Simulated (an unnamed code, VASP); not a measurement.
## Cross-check of Si42H28C41 (armchair SiC ribbon N=6 H edges) between VASP and the unnamed code

One calculation is typed for both programs; each brings its own data sets. How far apart do they land? Of the first pair: The structure shown is the start of the unnamed-code relaxation below; VASP solves that cell, so the two are compared at the walk's first step.

Method: plane waves, with VASP 6.6.1 beside it; PBE, in the unnamed code.

## 1. Set-up

The cell holds 111 atoms: 42 Si, 41 C and 28 H. Its edges and angles: a = 17.210 Å, b = 7.000 Å, c = 37.752 Å, α = 90.0°, β = 90.0°, γ = 90.0°. Vacuum lies along a and b. The structure's axis is c.

## 2. The unnamed code: relaxation, PBE

The unnamed code runs on its default PAW (the set named soft_2) files.

The two programs are compared at the cell with which this relaxation starts, whose forces are those of its first step.

Contents of input.yaml:

```yaml
crystal:
  lattice:
    - [17.21, 0.0, 0.0]
    - [0.0, 7.0, 0.0]
    - [0.0, 0.0, 37.7522573086]
  atoms:
    - { symbol: Si, position: [0.278579403, 0.5, 0.001111985] }
    - { symbol: Si, position: [0.455741596, 0.5, 8.3288e-05] }
    - { symbol: Si, position: [0.635546536, 0.5, 0.999991203] }
    - { symbol: C, position: [0.275916185, 0.5, 0.047308224] }
    - { symbol: C, position: [0.454492549, 0.5, 0.047535974] }
    - { symbol: C, position: [0.634085865, 0.5, 0.047506756] }
    - { symbol: H, position: [0.79651997, 0.5, 0.052793192] }
    - { symbol: H, position: [0.220014167, 0.5, 0.060918646] }
    - { symbol: Si, position: [0.364479002, 0.5, 0.071419775] }
    - { symbol: Si, position: [0.544283942, 0.5, 0.07151186] }
    - { symbol: Si, position: [0.721446135, 0.5, 0.072540556] }
    - { symbol: C, position: [0.365939673, 0.5, 0.118935327] }
    - { symbol: C, position: [0.545532989, 0.5, 0.118964545] }
    - { symbol: C, position: [0.724109353, 0.5, 0.118736796] }
    - { symbol: H, position: [0.203505568, 0.5, 0.124221764] }
    - { symbol: H, position: [0.780011371, 0.5, 0.132347218] }
    - { symbol: Si, position: [0.278579403, 0.5, 0.143969128] }
    - { symbol: Si, position: [0.455741596, 0.5, 0.142940431] }
    - { symbol: Si, position: [0.635546536, 0.5, 0.142848346] }
    - { symbol: C, position: [0.275916185, 0.5, 0.190165367] }
    - { symbol: C, position: [0.454492549, 0.5, 0.190393116] }
    - { symbol: C, position: [0.634085865, 0.5, 0.190363899] }
    - { symbol: H, position: [0.79651997, 0.5, 0.195650335] }
    - { symbol: H, position: [0.220014167, 0.5, 0.203775789] }
    - { symbol: Si, position: [0.364479002, 0.5, 0.214276918] }
    - { symbol: Si, position: [0.544283942, 0.5, 0.214369003] }
    - { symbol: Si, position: [0.721446135, 0.5, 0.215397699] }
    - { symbol: C, position: [0.365939673, 0.5, 0.26179247] }
    - { symbol: C, position: [0.545532989, 0.5, 0.261821688] }
    - { symbol: C, position: [0.724109353, 0.5, 0.261593938] }
[... 75 atom lines left out ...]
    - { symbol: Si, position: [0.721446135, 0.5, 0.929683413] }
    - { symbol: C, position: [0.365939673, 0.5, 0.976078185] }
    - { symbol: C, position: [0.545532989, 0.5, 0.976107402] }
    - { symbol: C, position: [0.724109353, 0.5, 0.975879653] }
    - { symbol: H, position: [0.203505568, 0.5, 0.981364621] }
    - { symbol: H, position: [0.780011371, 0.5, 0.989490075] }
magnetization:
  spin_polarized: true
kpoints:
  mp_grid: { grid: [1, 1, 1] }
scf:
  occupations: { method: fermi_dirac, width: 0.1 }
hamiltonian:
  xc: pbe
relax:
  constraints:
    - { sites: [0, 1, 2, 3, 4, 5, 6, 7, 8, 9, 10, 11, 12, 13, 14, 15, 16, 17, 18, 19, 20, 21, 22, 23, 24, 25, 26, 27, 28, 29, 30, 31, 79, 80, 81, 82, 83, 84, 85, 86, 87, 88, 89, 90, 91, 92, 93, 94, 95, 96, 97, 98, 99, 100, 101, 102, 103, 104, 105, 106, 107, 108, 109, 110] }
  f_tol: 0.06
  max_steps: 35
basis:
  ecutwfc: "350 eV"
```

On the command line:

```sh
$ dft run input.yaml --threads 4 --pin off --max-ram 16384MiB --backend cpu --events-out ev --progress --plain --runs-dir out
```

Numbers of over 12 decimals in the logs are rounded to 6 here.

The program printed:

```text
Warning: basis.ecutwfc = 350 eV is below the records' recommended 420 eV, and the density's cutoff is lower with it unless basis.ecutrho_ratio is high enough to keep the records' density cutoff: compare with a run at a higher cutoff
Engine: dft, aarch64-unknown-linux-gnu
Pseudopotentials: kind: paw
Pseudopotential: Si, paw, valence charge 4, recommended cutoff 420 eV (normal), Si.paw
Pseudopotential: C, paw, valence charge 4, recommended cutoff 420 eV (normal), C.paw
Pseudopotential: H, paw, valence charge 1, recommended cutoff 420 eV (normal), H.paw
Functional definition: PBE
  parameter kappa = 0.804
  parameter beta = 0.066725
  exchange = pbe_x(kappa = kappa, mu = beta*pi^2/3)
  correlation = pbe_c(beta = beta)
Crystal: 111 atoms, lattice volume = 4548.014 Å³
Basis set: ecut = 350 eV, 67679 PW (Γ), exchange–correlation on 216×90×480 points (8 copies of the dense FFT grid, shifted against one another)
Bands: 292, of which v1, the nominal top of the filled ones, is band 180 counted from 1 (179 counted from 0)
Symmetry: 1 space group operations
Space group: P1 (ITA 1), of the structure as read, at distance tolerance 1.7e-4 Å
Magnetic group: BNS 1.1 (UNI 1), of the structure as read, at distance tolerance 1.7e-4 Å
k-points: 1
Non-local potential: Si, projectors of the file, l = 0: 2, l = 1: 2, l = 2: 2
Non-local potential: C, projectors of the file, l = 0: 2, l = 1: 2, l = 2: 1
Non-local potential: H, projectors of the file, l = 0: 2, l = 1: 1
PAW form: soft (Blöchl's): semilocal exchange-correlation on the pseudo side does not see the compensation charge
PAW one-centre angular grid: Si, 110 points (default); XC on 64 Gauss nodes
PAW one-centre angular grid: C, 110 points (default); XC on 64 Gauss nodes
PAW one-centre angular grid: H, 110 points (default); XC on 64 Gauss nodes
Initial density: superposition of atomic densities (neutral atoms: chi_scale 0, normalization atom)
Starting moments: Σ|m| = 0.6 μB on 1 of 111 sites
Initial wavefunctions: pseudopotential atomic-orbital guess
Functional: x = pbe(κ = 0.804, μ = 0.219515), c = pbe(β = 0.066725)
SCF iter   1: F=—  HF=-37523.351024 eV  |F-HF|=—  |Δ(HF+E_count)|=         —  Δρ=4.00e-2 (↑4.00e-2 ↓4.00e-2)  dr2=4.25e2  dr2_m=1.74e-2  M=0.311 μB ∫|m|=0.350 μB  β_m=0.30  ethr=3.10e-3  ⟨swp⟩=7.0  Hψ=3122  notcnv=0  defer=40
preconditioner: auto → Resta (q_TF=auto, 1.788 Å⁻¹)  ε∞=1.8  [insulator: Δε(μ)=0.230 eV  Ē_g=9.973 eV  σ=0.100 eV  W_gap=0.51  n_scr=422 (ndim 8)  ℏωp=9.2 eV  f_vac=0.504  D(μ)=5.21/eV (n_scr^D=10)  ε∞_Penn≈1.8  vacuum switching on, ρ_ref=7.2e-3 e/Å³]
spin=Collinear: Resta preconditioning applied to the charge; magnetization (m = ρ↑ − ρ↓) channel mixes plain (no charge-response kernel on spin).
SCF iter   2: F=—  HF=-37417.486912 eV  |F-HF|=—  |Δ(HF+E_count)|=    1.06e2  Δρ=1.65e-2 (↑1.65e-2 ↓1.65e-2)  dr2=6.38e1  dr2_m=9.60e-3  M=0.499 μB ∫|m|=0.543 μB  β_m=0.30  ethr=3.10e-3  ⟨swp⟩=5.0  Hψ=1534  notcnv=0  defer=110
preconditioner: auto → LDOS  [metal: Δε(μ)=0.073 eV  Ē_g=10.735 eV  σ=0.100 eV  W_gap=0.18  n_scr=422 (ndim 8)  ℏωp=10.4 eV  f_vac=0.523  D(μ)=7.51/eV (n_scr^D=16)]
spin=Collinear: LDOS preconditioning applied to the charge; magnetization (m = ρ↑ − ρ↓) channel mixes plain (no charge-response kernel on spin).
SCF iter   3: F=—  HF=-37401.283791 eV  |F-HF|=—  |Δ(HF+E_count)|=    1.62e1  Δρ=8.53e-3 (↑8.53e-3 ↓8.49e-3)  dr2=1.05e1  dr2_m=4.96e-3  M=0.376 μB ∫|m|=0.434 μB  β_m=0.30  ethr=3.10e-3  ⟨swp⟩=3.0  Hψ=1194  notcnv=0  defer=135
SCF iter   4: F=—  HF=-37398.962077 eV  |F-HF|=—  |Δ(HF+E_count)|=    2.32e0  Δρ=2.31e-3 (↑2.31e-3 ↓2.19e-3)  dr2=1.62e0  dr2_m=5.63e-3  M=0.628 μB ∫|m|=0.662 μB  β_m=1.00  ethr=2.92e-3  ⟨swp⟩=4.0  Hψ=1138  notcnv=0  defer=143
SCF iter   5: F=—  HF=-37398.851877 eV  |F-HF|=—  |Δ(HF+E_count)|=   1.10e-1  Δρ=1.59e-3 (↑1.59e-3 ↓1.40e-3)  dr2=8.37e-1  dr2_m=7.81e-3  M=0.986 μB ∫|m|=1.016 μB  β_m=1.00  ethr=4.49e-4  ⟨swp⟩=5.0  Hψ=796  notcnv=0  defer=113
SCF iter   6: F=—  HF=-37398.835641 eV  |F-HF|=—  |Δ(HF+E_count)|=   1.62e-2  Δρ=1.17e-3 (↑1.17e-3 ↓8.69e-4)  dr2=4.00e-1  dr2_m=1.53e-2  M=1.478 μB ∫|m|=1.520 μB  β_m=1.00  ethr=2.33e-4  ⟨swp⟩=2.0  Hψ=500  notcnv=0  defer=113
SCF iter   7: F=—  HF=-37398.859115 eV  |F-HF|=—  |Δ(HF+E_count)|=   2.35e-2  Δρ=8.79e-4 (↑8.79e-4 ↓6.13e-4)  dr2=1.64e-1  dr2_m=1.22e-2  M=1.864 μB ∫|m|=1.933 μB  β_m=1.00  ethr=1.11e-4  ⟨swp⟩=2.0  Hψ=625  notcnv=0  defer=113
SCF iter   8: F=—  HF=-37398.877303 eV  |F-HF|=—  |Δ(HF+E_count)|=   1.82e-2  Δρ=5.34e-4 (↑5.34e-4 ↓3.76e-4)  dr2=6.53e-2  dr2_m=2.67e-3  M=1.966 μB ∫|m|=2.083 μB  β_m=1.00  ethr=4.55e-5  ⟨swp⟩=2.5  Hψ=884  notcnv=0  defer=113
SCF iter   9: F=—  HF=-37398.873798 eV  |F-HF|=—  |Δ(HF+E_count)|=   3.51e-3  Δρ=2.10e-4 (↑2.10e-4 ↓1.85e-4)  dr2=8.95e-3  dr2_m=3.39e-4  M=1.979 μB ∫|m|=2.123 μB  β_m=0.30  ethr=1.81e-5  ⟨swp⟩=3.5  Hψ=888  notcnv=0  defer=109
[...]
atoms:
    - { symbol: Si, position: [0.278579, 0.500000, 0.001111985] }
    - { symbol: Si, position: [0.455742, 0.500000, 8.328800000000002e-5] }
    - { symbol: Si, position: [0.635546536, 0.500000, 0.999991] }
    - { symbol: C, position: [0.275916, 0.500000, 0.047308] }
    - { symbol: C, position: [0.454492549, 0.500000, 0.047536] }
    - { symbol: C, position: [0.634086, 0.500000, 0.047506756] }
    - { symbol: H, position: [0.796520, 0.500000, 0.052793] }
    - { symbol: H, position: [0.220014, 0.500000, 0.060919] }
    - { symbol: Si, position: [0.364479002, 0.500000, 0.071419775] }
    - { symbol: Si, position: [0.544284, 0.500000, 0.07151186] }
    - { symbol: Si, position: [0.721446135, 0.500000, 0.072540556] }
    - { symbol: C, position: [0.365940, 0.500000, 0.118935] }
    - { symbol: C, position: [0.545533, 0.500000, 0.118964545] }
    - { symbol: C, position: [0.724109, 0.500000, 0.118737] }
    - { symbol: H, position: [0.203505568, 0.500000, 0.124222] }
    - { symbol: H, position: [0.780011371, 0.500000, 0.132347] }
    - { symbol: Si, position: [0.278579, 0.500000, 0.143969] }
    - { symbol: Si, position: [0.455742, 0.500000, 0.142940] }
    - { symbol: Si, position: [0.635546536, 0.500000, 0.142848] }
    - { symbol: C, position: [0.275916, 0.500000, 0.190165] }
    - { symbol: C, position: [0.454492549, 0.500000, 0.190393116] }
    - { symbol: C, position: [0.634086, 0.500000, 0.190364] }
    - { symbol: H, position: [0.796520, 0.500000, 0.195650335] }
    - { symbol: H, position: [0.220014, 0.500000, 0.203776] }
    - { symbol: Si, position: [0.364479002, 0.500000, 0.214276918] }
    - { symbol: Si, position: [0.544284, 0.500000, 0.214369003] }
    - { symbol: Si, position: [0.721446135, 0.500000, 0.215397699] }
    - { symbol: C, position: [0.365940, 0.500000, 0.26179247] }
    - { symbol: C, position: [0.545533, 0.500000, 0.261821688] }
    - { symbol: C, position: [0.724109, 0.500000, 0.261593938] }
    - { symbol: H, position: [0.203505568, 0.500000, 0.267078907] }
    - { symbol: H, position: [0.780011371, 0.500000, 0.27520436] }
    - { symbol: Si, position: [0.278747, 0.496942, 0.286922] }
    - { symbol: Si, position: [0.456044, 0.497407, 0.286144] }
    - { symbol: Si, position: [0.635448, 0.506514, 0.285853] }
    - { symbol: C, position: [0.277289, 0.490403, 0.333150] }
    - { symbol: C, position: [0.456446, 0.489897, 0.333879] }
    - { symbol: C, position: [0.634085, 0.519156, 0.333667] }
    - { symbol: H, position: [0.793731, 0.596234, 0.336853] }
    - { symbol: H, position: [0.221474, 0.488112, 0.346885] }
    - { symbol: Si, position: [0.365893, 0.484801, 0.357315] }
    - { symbol: Si, position: [0.545708, 0.497104, 0.358826] }
    - { symbol: Si, position: [0.720925, 0.563546, 0.357528] }
    - { symbol: C, position: [0.367885, 0.473389, 0.404792] }
    - { symbol: C, position: [0.549198, 0.483186, 0.407030] }
    - { symbol: C, position: [0.724706, 0.569648, 0.403880] }
    - { symbol: H, position: [0.205884, 0.497436, 0.407532] }
    - { symbol: H, position: [0.780159, 0.593162, 0.417315] }
    - { symbol: Si, position: [0.278672, 0.481341, 0.428784] }
    - { symbol: Si, position: [0.456459, 0.458441, 0.429658] }
    - { symbol: Si, position: [0.642099, 0.512157, 0.430013] }
    - { symbol: C, position: [0.270127, 0.477680, 0.474832] }
    - { symbol: C, position: [0.446414, 0.431104, 0.476701] }
    - { symbol: H, position: [0.686308, 0.196669, 0.476560] }
    - { symbol: H, position: [0.212718, 0.490962, 0.486907] }
    - { symbol: Si, position: [0.356004, 0.457911, 0.500569] }
    - { symbol: Si, position: [0.530215, 0.401927, 0.503753] }
    - { symbol: Si, position: [0.659936, 0.389596, 0.489702] }
    - { symbol: C, position: [0.355071, 0.465507, 0.548163] }
    - { symbol: C, position: [0.531071, 0.438031, 0.549706] }
    - { symbol: C, position: [0.698605, 0.466776, 0.532744] }
    - { symbol: H, position: [0.192465, 0.486932, 0.555431] }
    - { symbol: H, position: [0.761232, 0.474722, 0.537269] }
[...]
- { symbol: C, position: [0.270726, 0.499803, 0.620172] }
[...]
- { symbol: H, position: [0.793157, 0.493808, 0.622216] }
    - { symbol: H, position: [0.215517, 0.508548, 0.634338] }
[...]
- { symbol: H, position: [0.203347, 0.499109, 0.695763] }
    - { symbol: H, position: [0.779204, 0.504419, 0.700324] }
[...]
- { symbol: H, position: [0.796520, 0.500000, 0.767079] }
    - { symbol: H, position: [0.220014, 0.500000, 0.775204] }
[...]
- { symbol: Si, position: [0.544284, 0.500000, 0.785798] }
    - { symbol: Si, position: [0.721446135, 0.500000, 0.786826] }
[...]
- { symbol: C, position: [0.545533, 0.500000, 0.833250] }
    - { symbol: C, position: [0.724109, 0.500000, 0.83302251] }
    - { symbol: H, position: [0.203505568, 0.500000, 0.838507478] }
    - { symbol: H, position: [0.780011371, 0.500000, 0.846632932] }
    - { symbol: Si, position: [0.278579, 0.500000, 0.858255] }
    - { symbol: Si, position: [0.455742, 0.500000, 0.857226] }
    - { symbol: Si, position: [0.635546536, 0.500000, 0.857134] }
    - { symbol: C, position: [0.275916, 0.500000, 0.904451] }
    - { symbol: C, position: [0.454492549, 0.500000, 0.904678831] }
    - { symbol: C, position: [0.634086, 0.500000, 0.904650] }
    - { symbol: H, position: [0.796520, 0.500000, 0.909936] }
    - { symbol: H, position: [0.220014, 0.500000, 0.918062] }
    - { symbol: Si, position: [0.364479002, 0.500000, 0.928563] }
    - { symbol: Si, position: [0.544284, 0.500000, 0.928655] }
    - { symbol: Si, position: [0.721446135, 0.500000, 0.929683] }
    - { symbol: C, position: [0.365940, 0.500000, 0.976078] }
    - { symbol: C, position: [0.545533, 0.500000, 0.976107] }
    - { symbol: C, position: [0.724109, 0.500000, 0.975880] }
    - { symbol: H, position: [0.203505568, 0.500000, 0.981365] }
    - { symbol: H, position: [0.780011371, 0.500000, 0.989490] }
```

Run time: 12 min. Hardware: 4 threads of Arm Neoverse V2, shared host; peak memory 5.3 GiB.

## 3. VASP: single point, PBE, start cell, pair 1

The same cell, functional, mesh and smearing now go to VASP, with its own data sets.

Lines of VASP's logs that name or quote its potential files are left out.

Contents of INCAR:

```
SYSTEM = Si42H28C41
PREC = Accurate
ENCUT = 520
EDIFF = 1E-06
NELM = 200
ISMEAR = -1
SIGMA = 0.1
LREAL = Auto
ALGO = Normal
GGA = PE
NBANDS = 272
ISPIN = 2
MAGMOM = 0 0 0 0 0 -0 -0 -0 -0 -0 -0 -0 -0 -0 -0 -0 -0 -0 -0 -0 -0 -0 -0 0 0 -0 -0 0 -0 0 0 -0 -0 -0 -0 0 0 -0 0 0 -0 0 0 -0 0 -0 0 0 0 0 0 0 0 0 0 0 0 0 0 0 0 0 -0 0 0 -0 0 -0 0 -0 -0 -0 0 0 0 0 -0 -0 0 -0 -0 -0 0 -0 -0 -0 -0 0 -0 0 -0 -0 -0 0 -0 0 -0 0 0 0 0 -0 0 -0 -0 -0 -0 -0 -0 -0 -0
LORBIT = 11
LWAVE = .FALSE.
LCHARG = .FALSE.
ISIF = 2
LASPH = .TRUE.
GGA_COMPAT = .FALSE.
NCORE = 4
```

Contents of POSCAR:

```
Si42H28C41
1.0
   17.2100000000      0.0000000000      0.0000000000
    0.0000000000      7.0000000000      0.0000000000
    0.0000000000      0.0000000000     37.7522573086
Si C H
42 41 28
Direct
    0.2785794306      0.5000000000      0.0011119865
    0.4557416037      0.5000000000      0.0000832798
    0.6355465427      0.5000000000      0.9999911977
    0.3644790238      0.5000000000      0.0714197823
    0.5442839628      0.5000000000      0.0715118563
    0.7214461360      0.5000000000      0.0725405630
    0.2785794306      0.5000000000      0.1439691395
    0.4557416037      0.5000000000      0.1429404328
    0.6355465427      0.5000000000      0.1428483589
    0.3644790238      0.5000000000      0.2142769089
    0.5442839628      0.5000000000      0.2143690094
    0.7214461360      0.5000000000      0.2153976896
    0.2785794306      0.5000000000      0.2868262661
    0.4557416037      0.5000000000      0.2857975859
    0.6355465427      0.5000000000      0.2857054854
    0.3644790238      0.5000000000      0.3571340619
    0.5442839628      0.5000000000      0.3572261359
    0.7214461360      0.5000000000      0.3582548426
    0.2785794306      0.5000000000      0.4296834191
    0.4557416037      0.5000000000      0.4286547124
    0.6372897153      0.5071428571      0.4285626385
    0.3644790238      0.5000000000      0.4999912150
    0.5442839628      0.5000000000      0.5000832889
    0.7214461360      0.5000000000      0.5011119956
    0.2785794306      0.5000000000      0.5725405457
    0.4557416037      0.5000000000      0.5715118655
    0.6355465427      0.5000000000      0.5714197650
    0.3644790238      0.5000000000      0.6428483415
    0.5442839628      0.5000000000      0.6429404420
    0.7214461360      0.5000000000      0.6439691222
[... 75 atom lines left out ...]
    0.2035055782      0.5000000000      0.8385074763
    0.7800113887      0.5000000000      0.8466329242
    0.7965199884      0.5000000000      0.9099360528
    0.2200141778      0.5000000000      0.9180615007
    0.2035055782      0.5000000000      0.9813646293
    0.7800113887      0.5000000000      0.9894900772
```

Contents of KPOINTS:

```
Automatic mesh
0
Gamma
1 1 1
0 0 0
```

PAW data sets: Si, C and H (PBE family, release 64).

On the command line:

```sh
$ mpirun -np 16 vasp_gam
```

The program printed:

```text
[banner, memory and clock lines left out]
running   16 mpi-ranks, on    1 nodes
[...]
LDA part: xc-table for (Slater+PW92), standard interpolation
 POSCAR, INCAR and KPOINTS ok, starting setup
[...]
entering main loop
       N       E                     dE             d eps       ncg     rms          rms(c)
DAV:   1     0.302294308904E+04    0.30229E+04   -0.13346E+05  1112   0.104E+03
DAV:   2    -0.148117627420E+03   -0.31711E+04   -0.30050E+04  1720   0.216E+02
DAV:   3    -0.757923273168E+03   -0.60981E+03   -0.60256E+03  1456   0.969E+01
DAV:   4    -0.792584701020E+03   -0.34661E+02   -0.34515E+02  1424   0.274E+01
[...]
DAV:  33    -0.664133881986E+03   -0.14844E-04   -0.26291E-06   920   0.169E-03    0.195E-03
DAV:  34    -0.664133889176E+03   -0.71890E-05   -0.16602E-06   928   0.101E-03    0.133E-03
DAV:  35    -0.664133889878E+03   -0.70213E-06   -0.11778E-07   944   0.469E-04
   1 F= -.66413389E+03 E0= -.66396228E+03  d E =-.343210E+00  mag=     0.0007
```

Hardware: 16 MPI ranks of AMD EPYC 7R43 (Zen 3), shared host.

OUTCAR, selected parts (step 3):

```text
  Total        0.5984045      7.3588350      1.2646977     -0.0404320      0.0654276     -2.0577645
  in kB        0.2108063      2.5923749      0.4455285     -0.0142434      0.0230489     -0.7249106
  external PRESSURE =       1.0829032 kB  Pullay stress =       0.0000000 kB

 POSITION                                       TOTAL-FORCE (eV/Angst)
 -----------------------------------------------------------------------------------
      4.79435      3.50000      0.04198        -0.011185      0.000014     -0.004161
[...]
magnetization (x)
# of ion       s       p       d       tot
------------------------------------------
    1       -0.000  -0.000   0.000  -0.000
    2       -0.000   0.000   0.000   0.000
    3       -0.000   0.000   0.000   0.000
    4       -0.000  -0.000   0.000  -0.000
    5       -0.000  -0.000   0.000  -0.000
    6       -0.000  -0.000   0.000  -0.000
    7       -0.000  -0.000   0.000  -0.000
    8       -0.000   0.000   0.000   0.000
    9       -0.000   0.000   0.000   0.000
   10        0.000   0.000   0.000   0.000
   11        0.000   0.000   0.000   0.000
   12       -0.000  -0.000   0.000  -0.000
   13       -0.000  -0.000   0.000  -0.000
[...]
--------------------------------------------------
tot          0.000  -0.000   0.000  -0.000

[... 3 further parts left out ...]
[key lines of the parts left out:]
E-fermi :  -0.9008
```

## 4. Side by side

Known differences besides the potentials themselves: the cutoff is 350 eV in the unnamed code and 520 eV in VASP (PREC = Accurate, projectors in real space); the unnamed code's log warns that its cutoff lies below the recommended one. Total energies have different zeros and are not compared.

Forces on 7 of the 111 atoms, those with the largest forces and the largest differences (eV/Å; atoms numbered as in POSCAR):

| atom | unnamed code x, y, z | VASP x, y, z |
| --- | --- | --- |
| Si21 | -0.920, 0.242, 0.998 | -0.833, 0.287, 0.979 |
| Si23 | 0.868, -0.120, -0.311 | 0.932, -0.150, -0.196 |
| Si24 | -1.222, -0.142, -0.632 | -1.314, -0.158, -0.626 |
| C60 | 0.625, -0.087, -0.353 | 0.671, -0.103, -0.358 |
| C64 | -0.251, 0.049, 0.333 | -0.233, 0.061, 0.349 |
| C65 | 0.380, 0.035, 0.062 | 0.351, 0.054, 0.055 |
| H96 | 0.620, 0.010, 0.054 | 0.567, 0.004, 0.021 |

The forces differ by 16 meV/Å r.m.s., which is 11.4 % of the r.m.s. force of 0.139 eV/Å (both taken over all components). At the cell compared the moments add up to 2.12 μB in the unnamed code and 0.00 μB in VASP, so unlike magnetic states are compared.

## 5. The unnamed code: relaxation, PBE

This run makes the geometry at which the two programs are then compared.

The structure compared here is the end of the unnamed-code relaxation.

This is the run of step 2 again, met here at its other cell.

(Continued in part 2 of 2.)

[Lines on the potential files, build, host, timing and source positions are cut from VASP's logs without a mark.]

[Logs are printed without paths, hosts, clocks, repeated set-up lines and the standing remarks that a program may print on its own settings, such as how far it seeks lower states.]

[Hosts, paths, dates, database ids (printed as entryN), source tags and the programs' standing remarks are cut or masked in the printed files.]

[VASP runs that did not converge can be left out without a line of their own.]
